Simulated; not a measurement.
**Tl₂S (Carlinite) from its elements: all-electron against pseudopotential results**

```xyz
3
Lattice="4.2806 0.0000 0.0000 -2.1403 3.7071 0.0000 0.0000 0.0000 6.3531" Properties=species:S:1:pos:R:3 pbc="T T T"
Tl    0.0000    2.4714    4.7135
Tl    2.1403    1.2357    1.6396
S     0.0000    0.0000    0.0000
```

The cell comes from a relaxation on PAW files under the same functional, begun from a database entry that needn't be the ground state.

Computed with an electronic-structure code; functional PBE, scalar-relativistic. Settings: a Γ-centred 7×7×4 k mesh, Fermi–Dirac smearing of 0.02 eV, no spin polarisation. Methods: LAPW: all electrons, basis error target 0.5 meV/atom; PAW: frozen-core files, cutoff 420 eV.

The elements are taken as S S6 rings, Tl hcp, each relaxed on PAW files under the same functional and computed by the same method as the compound; zero-point and thermal terms are left out. PBE lacks dispersion, which leaves layered or molecular solids underbound, be they references or the compound itself. S6 rings stand in for α-S8.

Spin–orbit coupling is left out, which matters for the heavy atoms. The relaxed volume lies +17 % from the database entry's, so this cell isn't the real material's; missing dispersion or a faulty entry can cause that.

What is the formation energy by LAPW, and how far do the other methods lie from it?

-0.371 eV/atom; PAW -0.9 meV/atom. The compound is bound against these elements; other compounds of the system weren't compared.

Give the LAPW value for one formula unit in kJ/mol.

-0.371 eV/atom × 3 atoms × 96.485 kJ/(mol·eV) = -107.4 kJ/mol, at zero temperature and without zero-point motion.

Time and hardware: of two timed runs behind this (inputs of 3 atoms), the shorter took 5.8 s of wall time and the longer 53 s, on one thread of Arm Neoverse V1. Launch command: `dft run input.yaml --threads 1 --pin off --max-ram 3072MiB --backend cpu --events-out ev --progress --plain --runs-dir out`. The hosts were shared, so the times are rough. The program was a development build.
